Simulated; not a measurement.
SnS (zincblende) was relaxed with 5 functionals, cell and atoms free, the symmetry of the start kept (meshes: PBE 8×8×8, r2SCAN 6×6×6, PBEsol 6×6×6, LDA 6×6×6, HSE06 4×4×4). The calculation is spin-unpolarised, and the structure need not be a phase that has been made.

The LDA result:
```cif
data_structure
_symmetry_space_group_name_H-M 'F-43m'
_symmetry_Int_Tables_number 216
_cell_length_a 6.3451
_cell_length_b 6.3451
_cell_length_c 6.3451
_cell_angle_alpha 90.000
_cell_angle_beta 90.000
_cell_angle_gamma 90.000
_cell_volume 255.46
loop_
_atom_site_label
_atom_site_type_symbol
_atom_site_symmetry_multiplicity
_atom_site_Wyckoff_symbol
_atom_site_fract_x
_atom_site_fract_y
_atom_site_fract_z
_atom_site_occupancy
Sn1 Sn 4 a 0.00000 0.00000 0.00000 1
S1 S 4 d 0.25000 0.25000 0.75000 1
```

The symmetry is F-43m (No. 216, cubic); a = 6.345 Å in the conventional setting, 31.93 Å³ an atom. Sn is surrounded by 4 S at 2.75 Å; S is surrounded by 4 Sn at 2.75 Å.

(1) What lattice does HSE06 give?

(2) How does the cell change with PBEsol?

(3) Held at the r2SCAN cell, what mean stress do LDA and PBE find, and does its sign point to their own minimum?

The cell is metallic with LDA, and these meshes limit the relaxed cells of a metal. A gap that a hybrid shows on its coarser mesh alone may close between the points.

Results:

(1) a = 6.488 Å; the volume differs by +6.9 % from LDA's. Sn is surrounded by 4 S at 2.81 Å; S is surrounded by 4 Sn at 2.81 Å.

(2) a = 6.417 Å; the volume differs by +3.5 % from LDA's. Sn is surrounded by 4 S at 2.78 Å; S is surrounded by 4 Sn at 2.78 Å.

(3) Yes. LDA -2.22 GPa, and its relaxed volume is -6.1 % from r2SCAN's; PBE +0.78 GPa, and its relaxed volume is +2.1 % from r2SCAN's. Compression counts positive, so a positive stress asks for a larger cell.

Spin-orbit coupling is left out.

Wall times with 2 atoms in the input: LDA single point, 2.2 s; PBE band structure, 2.6 s; PBEsol relaxation, 2.7 s; LDA relaxation, 3.4 s; PBE relaxation, 8.2 s; r2SCAN relaxation, 8.2 s; HSE06 relaxation, 29 s. They ran on 2 threads of Arm Neoverse V2. Launch command: `dft run input.yaml --threads 2 --pin off --max-ram 2211MiB --backend cpu --events-out ev --progress --plain --runs-dir out`. Each time covers all that its run computed. The hosts were shared, and the program was a development build.
